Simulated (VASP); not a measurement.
The system is ZnCdS2.

```
Zn Cd S
1.0
     6.89000    0.00000    0.00000
     0.00000    7.95000    0.00000
     0.00000    0.00000    6.50000
Zn Cd S
4 4 8
Direct
  0.08300 0.12500 0.00000
  0.91700 0.87500 0.50000
  0.41700 0.62500 0.50000
  0.58300 0.37500 0.00000
  0.08300 0.62500 0.00000
  0.91700 0.37500 0.50000
  0.41700 0.12500 0.50000
  0.58300 0.87500 0.00000
  0.91700 0.37500 0.87500
  0.91700 0.87500 0.87500
  0.08300 0.62500 0.37500
  0.08300 0.12500 0.37500
  0.58300 0.87500 0.37500
  0.58300 0.37500 0.37500
  0.41700 0.62500 0.87500
  0.41700 0.12500 0.87500
```

The cell was built by a generator and needn't be a form met in nature.

```yaml
Program: VASP 6.6.1
Task: relaxation of cell and atoms
Functional: PBE
Potentials_or_basis: VASP PAW PBE potentials, release 64 (Zn, Cd, S)
Cutoff: 520 eV
k_mesh: 2 × 2 × 2
Occupations: gaussian, width 0.15 eV
Spin: no spin polarisation
```

At the start: pressure 3.5 GPa; volume 22.25 Å³/atom.

Problem. Where does the relaxation end?

Solution. Over 7 steps the energy falls by 75.4 meV/atom and the volume is 22.94 Å³/atom (+3.1 %); space group Pna2_1 (No. 33, to 0.05 Å).

The path:
| step | energy change (eV) | largest force (eV/Å) | pressure (GPa) | volume (Å³) |
| --- | --- | --- | --- | --- |
| 1 | 0.0000 | 1.6611 | 3.54 | 356.04 |
| 2 | -0.8519 | 0.7144 | -1.59 | 381.98 |
| 3 | -0.8628 | 0.5793 | -2.27 | 386.41 |
| 4 | -1.1591 | 0.2549 | -1.04 | 374.22 |
| 5 | -1.2053 | 0.0835 | 0.19 | 367.24 |
| 6 | -1.2053 | 0.0855 | -0.16 | 367.80 |
| 7 | -1.2071 | 0.0691 | 0.03 | 367.06 |

Final structure:
```
Zn Cd S
1.0
     6.93863    0.00000    0.00000
     0.00000    8.06333    0.00000
     0.00000    0.00000    6.56068
Zn Cd S
4 4 8
Direct
  0.08216 0.12486 0.00003
  0.91784 0.87514 0.50003
  0.41784 0.62486 0.50003
  0.58216 0.37514 0.00003
  0.08382 0.62510 0.99971
  0.91618 0.37490 0.49971
  0.41618 0.12510 0.49971
  0.58382 0.87490 0.99971
  0.90629 0.36095 0.89018
  0.92769 0.88923 0.86008
  0.09371 0.63905 0.39018
  0.07231 0.11077 0.36008
  0.59371 0.86095 0.39018
  0.57231 0.38923 0.36008
  0.42769 0.61077 0.86008
  0.40629 0.13905 0.89018
```

Caveat: the k mesh is coarse (spacing up to 0.48 Å⁻¹), so the values aren't converged.

The PBE cell relaxation behind this (16 atoms in its input) took 1.8 min of wall time on 4 MPI ranks of AMD EPYC 9R14 (Zen 4). Launch command: `mpirun -np 4 vasp_std > vasp.out`. The host was shared, so the time is rough.
